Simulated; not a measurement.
Method: DFT PBE, scalar-relativistic, plane waves, PAW. All cells share a 420 eV cutoff and Γ-centred k meshes spaced about 0.3 Å⁻¹ or finer (0.25 for metals, 2π included). No spin polarisation.

Temperature and zero-point effects are left out.

Two forms of GeAs4 were relaxed alike.

A.

```xyz
10
Lattice="3.6856 -4.1422 0.0000 3.6856 4.1422 0.0000 0.0000 0.0000 7.2148" Properties=species:S:1:pos:R:3 pbc="T T T"
Ge    3.6856   -2.6886    1.8037
Ge    3.6856    2.6886    5.4111
As    3.6856    0.0680    1.8037
As    3.6856   -0.0680    5.4111
As    3.6856    2.8129    1.8037
As    3.6856   -2.8129    5.4111
As    5.7471    0.0000    0.0000
As    1.6242    0.0000    3.6074
As    1.6242    0.0000    0.0000
As    5.7471    0.0000    3.6074
```

B.

```xyz
5
Lattice="-1.9496 1.9496 7.1009 1.9496 -1.9496 7.1009 1.9496 1.9496 -7.1009" Properties=species:S:1:pos:R:3 pbc="T T T"
Ge    0.0000    0.0000    7.1009
As    0.0000    1.9496    4.9297
As    1.9496    0.0000    4.9297
As    1.9496    0.0000    2.1712
As    0.0000    1.9496    2.1712
```

Problem. Which would you expect to be lower, and how large is the difference?

Solution. B is lower, by 42 meV/atom. A has space group Cmcm (No. 63), 22.0 Å³/atom and no gap on its mesh; B has space group I4/mmm (No. 139), 21.6 Å³/atom and no gap. Counting As atoms around Ge (those within 1.25 times the shortest such distance or 1.15 times the sum of covalent radii, 1.27 where that leaves under three; the shortest distance is added where it exceeds 1.18 times the sum of covalent radii), A has Ge 6 and B has Ge 8 from 2.9 Å. Even the lower one lies +0.26 eV/atom against the reference forms of the elements (uncorrected), so neither is stable at this level. Both come from trial cells of a structure search, whose lowest cell (C2, 26.3 Å³/atom) lies 101 meV/atom below the lower of the two.

Cells relaxed within their symmetry can be saddle points. Some candidate types were left out of the draw beforehand, so a known form may be missing.

Time and hardware: 3 of the runs behind this (PBE cell relaxation; inputs of 5 to 10 atoms) took 1.9 to 6.4 min of wall time each, on 1 to 4 threads of AMD EPYC 7R43 (Zen 3). Launch command of the longest: `dft run input.yaml --threads 1 --pin off --max-ram 2560MiB --backend cpu --events-out ev --progress --plain --runs-dir out`. The hosts were shared, and the program was a development build.
